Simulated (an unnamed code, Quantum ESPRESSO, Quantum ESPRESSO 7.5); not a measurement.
# Ballistic transmission: Sb chain with one bond drawn out by 1.5 Å

Wanted: the transmission near the Fermi level and the conductance of this junction: Sb chain with one bond drawn out by 1.5 Å.

Method: plane-wave DFT, PBE, GBRV ultrasoft pseudopotentials (cross-check by the unnamed code with PAW datasets), in Quantum ESPRESSO 7.5.

## (1) The structure

The cell holds 8 atoms: 8 Sb. Its edges and angles: a = 7.500 Å, b = 7.500 Å, c = 23.500 Å, α = 90.0°, β = 90.0°, γ = 90.0°. Regions: left lead, 4 atoms (4 Sb); right lead, 4 atoms (4 Sb). Vacuum lies along a and b. The structure is stacked along c, and the current runs across the ab planes.

## (2) Self-consistent run

One periodic cell holds a stretch of lead, the junction and more lead; the atoms stay as built.

scf.in reads:

```
&control
  prefix = 'scf'
  outdir = './out'
  pseudo_dir = './pseudo'
  calculation = 'scf'
  tprnfor = .true.
/
&system
  ibrav = 0
  nat = 8
  ntyp = 1
  ecutwfc = 34
  ecutrho = 170
  occupations = 'smearing'
  smearing = 'mv'
  degauss = 0.01
/
&electrons
  conv_thr = 1e-07
  mixing_beta = 0.25
  electron_maxstep = 120
  mixing_mode = 'local-TF'
/
ATOMIC_SPECIES
  Sb  121.7600  sb_pbe_v1.4.uspp.F.UPF
CELL_PARAMETERS angstrom
  7.50000000000000 0.00000000000000 0.00000000000000
  0.00000000000000 7.50000000000000 0.00000000000000
  0.00000000000000 0.00000000000000 23.50000000000000
ATOMIC_POSITIONS crystal
  Sb  0.500000000000 0.500000000000 0.000000000000
  Sb  0.500000000000 0.500000000000 0.117021276596
  Sb  0.500000000000 0.500000000000 0.234042553191
  Sb  0.500000000000 0.500000000000 0.351063829787
  Sb  0.500000000000 0.500000000000 0.531914893617
  Sb  0.500000000000 0.500000000000 0.648936170213
  Sb  0.500000000000 0.500000000000 0.765957446809
  Sb  0.500000000000 0.500000000000 0.882978723404
K_POINTS automatic
  1 1 3 0 0 0
```

Run with:

```sh
> OMP_NUM_THREADS=1 mpirun -n 2 pw.x -nk 1 -in scf.in > scf.out
```

What it wrote:

```text
Program PWSCF v.7.5 starts
[citation notice left out]

     Parallel version (MPI & OpenMP), running on       2 processor cores
     Number of MPI processes:                 2
     Threads/MPI process:                     1

     MPI processes distributed on     1 nodes
[...]
Current dimensions of program PWSCF are:
     Max number of different atomic species (ntypx) = 10
     Max number of k-points (npk) =  40000
     Max angular momentum in pseudopotentials (lmaxx) =  4
     Message from routine setup:
     using ibrav=0 with symmetry is DISCOURAGED, use correct ibrav instead

     R & G space division:  proc/nbgrp/npool/nimage =       2
     Subspace diagonalization in iterative solution of the eigenvalue problem:
     a serial algorithm will be used

     Parallelization info
     --------------------
     sticks:   dense  smooth     PW     G-vecs:    dense   smooth      PW
     Min        1354    1088    276               167060   119480   15310
     Max        1355    1089    277               167073   119485   15317
     Sum        2709    2177    553               334133   238965   30627

     Using Slab Decomposition

     bravais-lattice index     =            0
     lattice parameter (alat)  =      14.1729  a.u.
     unit-cell volume          =    8920.4547 (a.u.)^3
     number of atoms/cell      =            8
     number of atomic types    =            1
     number of electrons       =       120.00
     number of Kohn-Sham states=           72
     kinetic-energy cutoff     =      34.0000  Ry
     charge density cutoff     =     170.0000  Ry
     scf convergence threshold =      1.0E-07
     mixing beta               =       0.2500
     number of iterations used =            8  local-TF  mixing
     Exchange-correlation=  SLA  PW   PBX  PBC
                           (   1   4   3   4   0   0   0)

     celldm(1)=  14.172946  celldm(2)=   0.000000  celldm(3)=   0.000000
     celldm(4)=   0.000000  celldm(5)=   0.000000  celldm(6)=   0.000000

     crystal axes: (cart. coord. in units of alat)
               a(1) = (   1.000000   0.000000   0.000000 )
               a(2) = (   0.000000   1.000000   0.000000 )
               a(3) = (   0.000000   0.000000   3.133333 )

     reciprocal axes: (cart. coord. in units 2 pi/alat)
               b(1) = (  1.000000  0.000000  0.000000 )
               b(2) = (  0.000000  1.000000  0.000000 )
               b(3) = (  0.000000  0.000000  0.319149 )

     PseudoPot. # 1 for Sb read from file:
     ./pseudo/sb_pbe_v1.4.uspp.F.UPF
     Pseudo is Ultrasoft + core correction, Zval = 15.0
     Generated by new atomic code, or converted to UPF format
     Using radial grid of  891 points,  6 beta functions with:
                l(1) =   0
                l(2) =   0
                l(3) =   1
                l(4) =   1
                l(5) =   2
                l(6) =   2
     Q(r) pseudized with  8 coefficients,  rinner =    1.350   1.350   1.350
                                                       1.350   1.350

     atomic species   valence    mass     pseudopotential
     Sb               15.00   121.76000     Sb( 1.00)

      8 Sym. Ops. (no inversion) found

   Cartesian axes

     site n.     atom                  positions (alat units)
         1        Sb     tau(   1) = (   0.5000000   0.5000000   0.0000000  )
         2        Sb     tau(   2) = (   0.5000000   0.5000000   0.3666667  )
         3        Sb     tau(   3) = (   0.5000000   0.5000000   0.7333333  )
         4        Sb     tau(   4) = (   0.5000000   0.5000000   1.1000000  )
         5        Sb     tau(   5) = (   0.5000000   0.5000000   1.6666667  )
         6        Sb     tau(   6) = (   0.5000000   0.5000000   2.0333333  )
         7        Sb     tau(   7) = (   0.5000000   0.5000000   2.4000000  )
         8        Sb     tau(   8) = (   0.5000000   0.5000000   2.7666667  )

     number of k points=     2  Marzari-Vanderbilt smearing, width (Ry)=  0.0100
                       cart. coord. in units 2pi/alat
        k(    1) = (   0.0000000   0.0000000   0.0000000), wk =   0.6666667
        k(    2) = (   0.0000000   0.0000000   0.1063830), wk =   1.3333333

     Dense  grid:   334133 G-vectors     FFT dimensions: (  60,  60, 192)

     Smooth grid:   238965 G-vectors     FFT dimensions: (  54,  54, 180)

     Estimated max dynamical RAM per process >     707.43 MB

     Estimated total dynamical RAM >       1.38 GB

     Initial potential from superposition of free atoms

     starting charge     111.9999, renormalised to     120.0000

     negative rho (up, down):  8.997E-04 0.000E+00
     Starting wfcs are   72 randomized atomic wfcs

     total cpu time spent up to now is        2.8 secs

     per-process dynamical memory:   172.6 Mb

     Self-consistent Calculation

     iteration #  1     ecut=    34.00 Ry     beta= 0.25
     Davidson diagonalization with overlap
     ethr =  1.00E-02,  avg # of iterations = 10.0

     negative rho (up, down):  1.255E-01 0.000E+00

     total cpu time spent up to now is       12.5 secs

     total energy              =   -1481.82806876 Ry
     estimated scf accuracy    <       9.68049629 Ry

     iteration #  2     ecut=    34.00 Ry     beta= 0.25
[...]
negative rho (up, down):  9.950E-01 0.000E+00

[...]
total energy              =   -1477.50988218 Ry
     estimated scf accuracy    <       6.98693451 Ry

     iteration #  3     ecut=    34.00 Ry     beta= 0.25
[...]
negative rho (up, down):  8.175E-01 0.000E+00

[...]
total energy              =   -1478.96570001 Ry
     estimated scf accuracy    <       0.41801125 Ry

     iteration #  4     ecut=    34.00 Ry     beta= 0.25
[...]
negative rho (up, down):  6.960E-01 0.000E+00

[...]
total energy              =   -1478.87835431 Ry
     estimated scf accuracy    <       0.23763127 Ry

     iteration #  5     ecut=    34.00 Ry     beta= 0.25
[...]
negative rho (up, down):  5.572E-01 0.000E+00

[...]
total energy              =   -1478.86064555 Ry
     estimated scf accuracy    <       0.07844498 Ry

     iteration #  6     ecut=    34.00 Ry     beta= 0.25
[...]
negative rho (up, down):  3.442E-01 0.000E+00

[...]
total energy              =   -1478.85377791 Ry
     estimated scf accuracy    <       0.02538090 Ry

     iteration #  7     ecut=    34.00 Ry     beta= 0.25
[...]
negative rho (up, down):  4.240E-02 0.000E+00

[...]
total energy              =   -1478.83412095 Ry
     estimated scf accuracy    <       0.01576690 Ry

     iteration #  8     ecut=    34.00 Ry     beta= 0.25
[...]
negative rho (up, down):  1.877E-02 0.000E+00

[...]
total energy              =   -1478.83721609 Ry
     estimated scf accuracy    <       0.00207340 Ry

     iteration #  9     ecut=    34.00 Ry     beta= 0.25
[...]
negative rho (up, down):  7.025E-03 0.000E+00

[...]
total energy              =   -1478.83719664 Ry
     estimated scf accuracy    <       0.00022570 Ry

     iteration # 10     ecut=    34.00 Ry     beta= 0.25
[...]
negative rho (up, down):  6.881E-04 0.000E+00

[...]
total energy              =   -1478.83709673 Ry
     estimated scf accuracy    <       0.00004876 Ry

     iteration # 11     ecut=    34.00 Ry     beta= 0.25
[...]
negative rho (up, down):  3.697E-05 0.000E+00

[...]
total energy              =   -1478.83710286 Ry
     estimated scf accuracy    <       0.00000546 Ry

     iteration # 12     ecut=    34.00 Ry     beta= 0.25
[...]
negative rho (up, down):  4.621E-05 0.000E+00

[...]
total energy              =   -1478.83710401 Ry
     estimated scf accuracy    <       0.00000282 Ry

     iteration # 13     ecut=    34.00 Ry     beta= 0.25
[...]
negative rho (up, down):  1.377E-04 0.000E+00

[...]
total energy              =   -1478.83710559 Ry
     estimated scf accuracy    <       0.00000084 Ry

     iteration # 14     ecut=    34.00 Ry     beta= 0.25
[...]
negative rho (up, down):  1.370E-04 0.000E+00

[...]
total energy              =   -1478.83710568 Ry
     estimated scf accuracy    <       0.00000013 Ry

     iteration # 15     ecut=    34.00 Ry     beta= 0.25
[...]
negative rho (up, down):  1.260E-04 0.000E+00

[...]
End of self-consistent calculation

          k = 0.0000 0.0000 0.0000 ( 29915 PWs)   bands (ev):

   -31.1851 -31.1351 -31.0495 -30.9692 -30.9692 -30.9669 -30.9546 -30.9546
   -30.9285 -30.9284 -30.9280 -30.9278 -30.9276 -30.9276 -30.8940 -30.8940
   -30.8830 -30.8787 -30.8779 -30.8705 -30.8702 -30.8604 -30.8604 -30.8359
   -30.8356 -30.8354 -30.8352 -30.8329 -30.8329 -30.8182 -30.8182 -30.8111
   -30.8111 -30.8033 -30.8031 -30.8028 -30.8026 -30.7956 -30.7435 -30.7127
   -12.3656 -12.1447 -11.7881 -11.2461 -10.6769  -9.8592  -9.0788  -8.1739
    -5.7367  -4.3425  -3.7011  -3.7011  -3.4796  -3.4796  -3.2636  -3.1698
    -3.1698  -2.6368  -2.6368  -2.1875  -2.1875  -1.4567  -1.4567  -1.1126
    -0.9438  -0.9438  -0.3519  -0.3519  -0.0424   1.1905   1.4077   1.5374

          k = 0.0000 0.0000 0.1064 ( 29838 PWs)   bands (ev):

   -31.1850 -31.1352 -31.0494 -30.9694 -30.9694 -30.9673 -30.9544 -30.9544
   -30.9283 -30.9282 -30.9278 -30.9277 -30.9272 -30.9272 -30.8936 -30.8936
   -30.8816 -30.8785 -30.8777 -30.8703 -30.8701 -30.8601 -30.8601 -30.8358
   -30.8354 -30.8353 -30.8350 -30.8333 -30.8333 -30.8176 -30.8176 -30.8109
   -30.8109 -30.8031 -30.8029 -30.8027 -30.8025 -30.7959 -30.7423 -30.7128
   -12.3643 -12.1500 -11.7754 -11.2725 -10.6327  -9.9225  -9.0012  -8.2306
    -5.6383  -4.5769  -3.6976  -3.6976  -3.4941  -3.4941  -3.1388  -3.1388
    -2.9299  -2.6944  -2.6944  -2.1042  -2.1042  -1.5713  -1.5549  -1.5549
    -0.8567  -0.8567  -0.3886  -0.3886   0.5011   1.2090   1.3021   1.6870

     the Fermi energy is    -2.1140 ev

!    total energy              =   -1478.83710644 Ry
     estimated scf accuracy    <       0.00000003 Ry
     smearing contrib. (-TS)   =      -0.00537714 Ry
     internal energy E=F+TS    =   -1478.83172930 Ry

     The total energy is F=E-TS. E is the sum of the following terms:
     one-electron contribution =   -1701.09586977 Ry
     hartree contribution      =     865.65155820 Ry
     xc contribution           =    -351.22766405 Ry
     ewald contribution        =    -292.15975368 Ry

     convergence has been achieved in  15 iterations

     negative rho (up, down):  1.260E-04 0.000E+00

     Forces acting on atoms (cartesian axes, Ry/au):

     atom    1 type  1   force =     0.00000000    0.00000000   -0.02151846
     atom    2 type  1   force =     0.00000000    0.00000000   -0.00713954
     atom    3 type  1   force =     0.00000000    0.00000000    0.06815132
     atom    4 type  1   force =     0.00000000    0.00000000   -0.05706839
     atom    5 type  1   force =     0.00000000    0.00000000    0.05705330
     atom    6 type  1   force =     0.00000000    0.00000000   -0.06814282
     atom    7 type  1   force =     0.00000000    0.00000000    0.00714299
     atom    8 type  1   force =     0.00000000    0.00000000    0.02152160

     Total force =     0.129723     Total SCF correction =     0.000248

[...]
=------------------------------------------------------------------------------=
   JOB DONE.
=------------------------------------------------------------------------------=
```

Wall time 1.9 min (2 MPI ranks of Arm Neoverse V1, shared host); peak memory 1.4 GiB.

Read from the output:

* free energy: -20120.6038 eV
* Fermi energy: -2.114 eV

The program's own clock; routines nest. Time by routine:

```
     routine  wall time (s)  calls
       PWSCF          115.5      1
   electrons          111.1      1
     c_bands          69.49     15
     cegterg           68.3     30
       h_psi           47.5    138
        fftw           43.1  12942
    vloc_psi          37.96    138
    sum_band          18.98     15
     mix_rho          12.07     15
        newd           9.21     16
        ffts           7.98   1753
      calbec           6.87    176
h_psi:calbec           4.59    138
  add_vuspsi           4.52    138
```

The run needed 15 iterations to bring the estimated error under 1e-07 Ry; the largest force on any atom, held or free, is 1.75 eV/Å.

[end of part 1 of 4]

[Logs are printed without paths, hosts, clocks, repeated set-up lines and the standing remarks that a program may print on its own settings, such as how far it seeks lower states.]

[Hosts, paths, dates, database ids (printed as entryN), source tags and the programs' standing remarks are cut or masked in the printed files.]

[Maps of the electrostatic potential energy from the unnamed code leave out the sawtooth potential of an applied field or a dipole correction, so their vacuum need not be flat; planar profiles and work functions include it.]
